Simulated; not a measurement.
This guess for TaF5 is about to be relaxed.

```yaml
crystal:
  lattice:
    - [5.70000, 0.00000, 0.00000]
    - [-2.85000, 4.93634, 0.00000]
    - [0.00000, 0.00000, 6.40000]
  atoms:
    - { symbol: Ta, position: [0.33333, 0.66667, 0.25000] }
    - { symbol: Ta, position: [0.66667, 0.33333, 0.75000] }
    - { symbol: F, position: [0.70600, 0.85300, 0.25000] }
    - { symbol: F, position: [0.14700, 0.29400, 0.25000] }
    - { symbol: F, position: [0.14700, 0.85300, 0.25000] }
    - { symbol: F, position: [0.33333, 0.66667, 0.54200] }
    - { symbol: F, position: [0.33333, 0.66667, 0.95800] }
    - { symbol: F, position: [0.85300, 0.70600, 0.75000] }
    - { symbol: F, position: [0.29400, 0.14700, 0.75000] }
    - { symbol: F, position: [0.85300, 0.14700, 0.75000] }
    - { symbol: F, position: [0.66667, 0.33333, 0.45800] }
    - { symbol: F, position: [0.66667, 0.33333, 0.04200] }
```

Computed with DFT PBE, scalar-relativistic, plane waves, PAW. Cutoff 420 eV, Gaussian smearing, Γ-centred meshes. Cell and atoms relax first on a coarse mesh, the cell is then made exact in the group found at 0.06 to 0.08 Å, and last on a converged mesh; the steps can't lower the symmetry of their start. No spin polarisation.

A guess keeps its type if space group and coordination stay and the shape of the cell changes little (axis ratios within about 15 %, angles within 6°); the volume may change.

**Question.** Does this structure survive the relaxation?

**Answer.** It keeps its type. The symmetry stays P6_3/mmc (No. 194). The volume per atom grows by 38.3 %, from 15.0 to 20.7 Å³. The shortest distance goes from 1.84 Å (Ta–F) to 1.85 Å (Ta–F). The ratio c/a of the conventional cell changes by a factor of 1.05. Counting neighbours within 15 % of an atom's shortest distance, the start has F 1, Ta 5 and the end F 1, Ta 5.

Energies over the elements count from the elements' standard structures at the same level (F₂ as a molecule), with no fitted energy shifts.

**Question.** At what energy does it end?

**Answer.** −3.170 eV/atom.

The last run used a 6×6×4 mesh (in the run's order of axes) for its 12-atom cell and Gaussian smearing of 0.02 eV. Weakly bound directions are ill-defined at this level, which has no dispersion term. These runs have no spin–orbit coupling, which can matter for Ta. With its atoms moved at random it went lower on a coarse mesh, which no converged run confirmed. Another cell of the same search, in P2_1/m, lies 67 meV/atom lower, so this cell isn't the stable form at this level.

Run times: 4 of the runs behind this (PBE cell relaxation; inputs of 12 atoms) took 15 s to 2.6 min of wall time each, on one thread of Intel Xeon 6975P-C (Granite Rapids). Launch command: `dft run input.yaml --threads 1 --pin off --max-ram 2560MiB --backend cpu --events-out ev --progress --plain --runs-dir out`. The hosts were shared, so the times are rough. The program was a development build.
